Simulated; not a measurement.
Trial structures of InGa₃N₄: starts and ends

All numbers below come from DFT PBE, scalar-relativistic, plane waves, PAW. Settings: cutoff 420 eV, Γ-centred meshes spaced at most about 0.3 Å⁻¹, and about 0.25 Å⁻¹ or finer for metals (2π included), Gaussian smearing. No spin polarisation in the final relaxations.

Each guess was relaxed in cell and atoms at zero pressure, within the symmetry of its start. Temperature and zero-point effects are left out. Coordination counts N atoms around Ga and In (those within 1.25 times the shortest such distance or 1.15 times the sum of covalent radii). For orderings, «n of Z unlike» gives the unlike atoms among the Z nearest shared sites at the start, averaged over those sites.

| guess | made from | start group | V start (Å³/atom) | end group | V end (Å³/atom) | coordination at the end | gap on mesh (eV) | E over the lowest end (meV/atom) |
| --- | --- | --- | --- | --- | --- | --- | --- | --- |
| 1 | In/Ga on zinc blende sites, 6.0 of 12 unlike | P-43m | 15.3 | P-43m | 12.8 | In 4, Ga 4 | 0.84 | 0 |
| 2 | In/Ga on rock salt sites, 4.0 of 12 unlike | P4/mmm | 15.3 | P4/mmm | 10.7 | In 6, Ga 6 | 0 | 428 |
| 3 | In/Ga on rock salt sites, 6.0 of 12 unlike | Pm-3m | 15.3 | Pm-3m | 10.7 | In 6, Ga 6 | 0 | 461 |
| 4 | In/Ga on rock salt sites, 5.0 of 12 unlike | Pmmm | 15.3 | ? | ? | ? | ? | ? |

Guess 4 as it starts:

```
In Ga N
1.0
     3.50985    0.00000    0.00000
     0.00000    4.96367    0.00000
     0.00000    0.00000    7.01969
In Ga N
1 3 4
Direct
  0.00000 0.50000 0.50000
  0.00000 0.50000 0.00000
  0.50000 0.00000 0.25000
  0.50000 0.00000 0.75000
  0.00000 0.00000 0.00000
  0.50000 0.50000 0.25000
  0.00000 0.00000 0.50000
  0.50000 0.50000 0.75000
```

Problem. Predict the end of this guess and its energy over the lowest end.

Solution. It ends in In and Ga ordered on rock salt sites, space group Pmmm (No. 47), with a = 3.090 Å, b = 4.421 Å, c = 6.221 Å, 10.6 Å³/atom and no gap. It lies 0.42 eV/atom over the lowest end, above guess 1 and within the noise of guess 2. Counting N atoms around Ga and In, this end has In 6, Ga 6 and the lowest (guess 1) has In 4, Ga 4.

```cif
data_structure
_symmetry_space_group_name_H-M 'Pmmm'
_symmetry_Int_Tables_number 47
_cell_length_a 3.0905
_cell_length_b 4.4206
_cell_length_c 6.2211
_cell_angle_alpha 90.000
_cell_angle_beta 90.000
_cell_angle_gamma 90.000
_cell_volume 84.99
loop_
_atom_site_label
_atom_site_type_symbol
_atom_site_symmetry_multiplicity
_atom_site_Wyckoff_symbol
_atom_site_fract_x
_atom_site_fract_y
_atom_site_fract_z
_atom_site_occupancy
In1 In 1 g 0.00000 0.50000 0.50000 1
Ga1 Ga 1 e 0.00000 0.50000 0.00000 1
Ga2 Ga 2 s 0.50000 0.00000 0.23995 1
N1 N 1 a 0.00000 0.00000 0.00000 1
N2 N 2 t 0.50000 0.50000 0.22894 1
N3 N 1 c 0.00000 0.00000 0.50000 1
```

The zero of energy is the elements' standard structures at the same level (N₂ as a molecule); no fitted shifts are applied.

Problem. Is the lowest end bound against the elements?

Solution. Yes: its formation energy is −0.254 eV/atom. A negative formation energy is needed for stability but isn't enough: competing phases decide.

For metals, differences of a few meV/atom aren't resolved. Kohn–Sham gaps at this level usually fall short of measured ones. The zero gap of Pmmm, P4/mmm, Pm-3m may come from the functional, which often closes small gaps. With atoms moved at random, P-43m came back. Other cells relaxed within their symmetry can be saddle points. A lower structure may well exist outside this small set. Some candidate types were left out of the draw beforehand, so a known form may be missing.

Time and hardware: 4 of the runs behind this (PBE cell relaxation; inputs of 8 atoms) took 17 s to 2.6 min of wall time each, on one thread of Intel Xeon Platinum 8259CL (Skylake/Cascade Lake). Launch command: `dft run input.yaml --threads 1 --pin off --max-ram 2560MiB --backend cpu --events-out ev --progress --plain --runs-dir out`. The hosts were shared, so the times are rough. The program was a development build.
